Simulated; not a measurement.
Input

```yaml
crystal:
  lattice:
    - [7.2729628687, 4.19904707, 2.3938213917]
    - [-7.2729628687, 4.19904707, 2.3938213917]
    - [0.0, -8.3980941401, 2.3938213917]
  atoms:
    - { symbol: S, position: [0.5836398991, 0.3997223803, 0.3294176405] }
    - { symbol: S, position: [0.3294176405, 0.5836398991, 0.3997223803] }
    - { symbol: S, position: [0.3997223803, 0.3294176405, 0.5836398991] }
    - { symbol: S, position: [0.4163601009, 0.6002776197, 0.6705823595] }
    - { symbol: S, position: [0.6705823595, 0.4163601009, 0.6002776197] }
    - { symbol: S, position: [0.6002776197, 0.6705823595, 0.4163601009] }
hamiltonian:
  xc: blyp
  pseudopotentials:
    kind: paw
    paw:
      S: "pseudopotentials/S.paw"
basis:
  ecutwfc: 420
  fft_grid_basis: typed
kpoints:
  mp_grid: { grid: [5, 5, 5], shift: [0, 0, 0] }
magnetization:
  spin_polarized: false
scf:
  occupations: { method: fermi_dirac, width: 0.05 }
```

Output

```
Engine: dft, x86_64-unknown-linux-gnu
Pseudopotentials: kind: paw
Pseudopotential: S, paw, valence charge 6, recommended cutoff 420 eV (normal) 
Functional definition: BLYP
  parameter beta = 0.0042
  parameter a = 0.04918
  parameter b = 0.132
  parameter c = 0.2533
  parameter d = 0.349
  exchange = b88_x(beta = beta)
  correlation = lyp_c(a = a, b = b, c = c, d = d)
Crystal: 6 atoms, lattice volume = 438.637 Å³
Basis set: ecut = 420 eV, 8571 PW (Γ), exchange–correlation on 120×120×120 points (8 copies of the dense FFT grid, shifted against one another)
Bands: 24, of which v1, the nominal top of the filled ones, is band 18 counted from 1 (17 counted from 0)
Symmetry: 6 space group operations
Space group: R-3 (ITA 148), of the structure as read, at distance tolerance 7.6e-5 Å
k-points: 23 of 125
Non-local potential: S, projectors of the file, l = 0: 2, l = 1: 2, l = 2: 2
PAW form: soft (Blöchl's): semilocal exchange-correlation on the pseudo side does not see the compensation charge
PAW frozen core: S, regenerated for the run's functional, and the local potential with it (the file was generated under x = pbe(κ = 0.804, μ = 0.2195149727645171), c = pbe(β = 0.06672455060314922))
PAW one-centre angular grid: S, 110 points (default); XC on 64 Gauss nodes
Initial density: superposition of atomic densities (neutral atoms: chi_scale 0, normalization atom), corrected by the library's trained network
Initial wavefunctions: pseudopotential atomic-orbital guess
Functional: x = b88, c = lyp
SCF iter   1: F=—  HF=-5439.375581 eV  |F-HF|=—  |Δ(HF+E_count)|=         —  Δρ=3.42e-3  dr2=6.65e-2  ethr=1.77e-3  ⟨swp⟩=6.9  Hψ=2900  notcnv=0
SCF iter   2: F=—  HF=-5439.362428 eV  |F-HF|=—  |Δ(HF+E_count)|=   1.32e-2  Δρ=1.54e-3  dr2=8.48e-3  ethr=1.85e-4  ⟨swp⟩=2.0  Hψ=1125  notcnv=0  defer=2
SCF iter   3: F=—  HF=-5439.363745 eV  |F-HF|=—  |Δ(HF+E_count)|=   1.32e-3  Δρ=4.35e-4  dr2=1.03e-3  ethr=2.36e-5  ⟨swp⟩=3.0  Hψ=1069  notcnv=0  defer=2
SCF iter   4: F=—  HF=-5439.363893 eV  |F-HF|=—  |Δ(HF+E_count)|=   1.48e-4  Δρ=6.28e-5  dr2=2.42e-5  ethr=2.86e-6  ⟨swp⟩=2.0  Hψ=803  notcnv=0  defer=2
SCF iter   5: F=—  HF=-5439.363713 eV  |F-HF|=—  |Δ(HF+E_count)|=   1.80e-4  Δρ=1.43e-5  dr2=7.33e-7  ethr=6.73e-8  ⟨swp⟩=3.0  Hψ=963  notcnv=0  defer=2
SCF iter   6: F=-5439.363713 eV  HF=-5439.363713 eV  |F-HF|=3.08e-9  |Δ(HF+E_count)|=   1.10e-7  Δρ=1.58e-6  dr2=8.02e-9  ethr=2.78e-10  ⟨swp⟩=3.0  Hψ=1163  notcnv=0
SCF 1 converged in 6 iterations: F = -5439.363713 eV  dr2 = 8.02e-9
SCF converged after 6 iterations
Free energy (F): -5439.363713 eV
Harris-Foulkes:  -5439.363713 eV  (|F-HF|=3.08e-9)
Internal energy: -5439.363713 eV  (E = F + TS)
E sigma→0 (E₀):  -5439.363713 eV
Fermi energy:    -1.522631 eV
--- Per-component energies (eV) ---
  E_band       = -307.659466
  E_kinetic    = 634.021464
  E_local      = -2689.614873  (includes V_loc(G=0)·N_el)
  E_nonlocal   = 177.949643
  E_hartree    = 1053.582660
  E_xc         = -571.612288
  E_vxc        = -504.462830  (∫ρ·V_xc dr)
  E_paw        = -3634.867782  (= ΣΔE_a)
  E_vpaw       = -32.719156  (= ΣTr[D̂ρ^β])
  E_aug_tail   = 0.000009  (compensation charges beyond the density's cutoff)
  E_ewald      = -408.929218
  E_core_change = 0.106673  (= ΣΔE_core)
  E_smearing   = -0.000000  (= −TS)
  E_closure    = 0.000000  (closes the sum)
  Σ components = -5439.363713   (vs F -5439.363713, Δ=0.00e0)
```

Launched by

```sh
dft run input.yaml --threads 2 --pin off --max-ram 5120MiB --backend cpu --events-out ev --progress --plain --runs-dir out
```

On 2 threads of Intel(R) Xeon(R) 6975P-C (Granite Rapids) (shared host) this took about 2.5 s of wall time and 4.8 s of CPU time.
